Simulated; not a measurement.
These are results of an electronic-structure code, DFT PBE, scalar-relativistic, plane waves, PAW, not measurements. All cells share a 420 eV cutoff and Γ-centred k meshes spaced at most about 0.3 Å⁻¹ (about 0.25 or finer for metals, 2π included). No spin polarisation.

These are static total energies at zero pressure.

Task: Which of these relaxed structures of BaHf3H2 is the lowest in energy?
1. Space group I4/mmm (No. 139), tetragonal, a = 4.920 Å, c = 8.886 Å. Ba has 4 H at 2.46 Å and 12 Hf at 3.31–3.48 Å; Hf on a site of symmetry -4m2 is surrounded by 2 H at 2.22 Å, 4 Ba at 3.31 Å and 8 Hf at 3.31–3.48 Å; around Hf on a site of symmetry 4/mmm lie 4 H at 2.46 Å, 8 Hf at 3.31 Å and 4 Ba at 3.48 Å; around H lie 2 Hf at 2.22 Å, 2 Ba at 2.46 Å and 2 Hf at 2.46 Å.
2. Space group P-3m1 (No. 164), trigonal, a = 4.764 Å, c = 7.294 Å. Ba has 6 H at 2.88 Å, 2 Hf at 3.65 Å and 6 Hf at 3.96 Å; Hf on a site of symmetry -3m has 6 Hf at 2.87 Å and 2 Ba at 3.65 Å; Hf on a site of symmetry 3m is surrounded by 1 H at 2.01 Å, 3 Hf at 2.87 Å, 3 Hf at 3.18 Å and 3 Ba at 3.96 Å; H has 1 Hf at 2.01 Å and 3 Ba at 2.88 Å.

Result: 1. The other, cell 2, lies 39 meV/atom higher. Counting H atoms around Ba and Hf (those within 1.25 times the shortest such distance or 1.15 times the sum of covalent radii, 1.27 where that leaves under three; the shortest distance is added where it exceeds 1.18 times the sum of covalent radii; a slash parts the counts of unlike sites): cell 1 has Ba 4, Hf 2/4; cell 2 has Ba 6, Hf 1/6 from 3.9 Å. Both come from invented guesses. Even the lowest of the cells shown lies +0.25 eV/atom against the elements.

Spin–orbit coupling, which can matter for Hf, is left out. With hydrogen, zero-point motion can shift such differences by 10 meV/atom or more. Cells relaxed within their symmetry can be saddle points. Some types were kept out of the candidates beforehand, so the set may lack a known form.
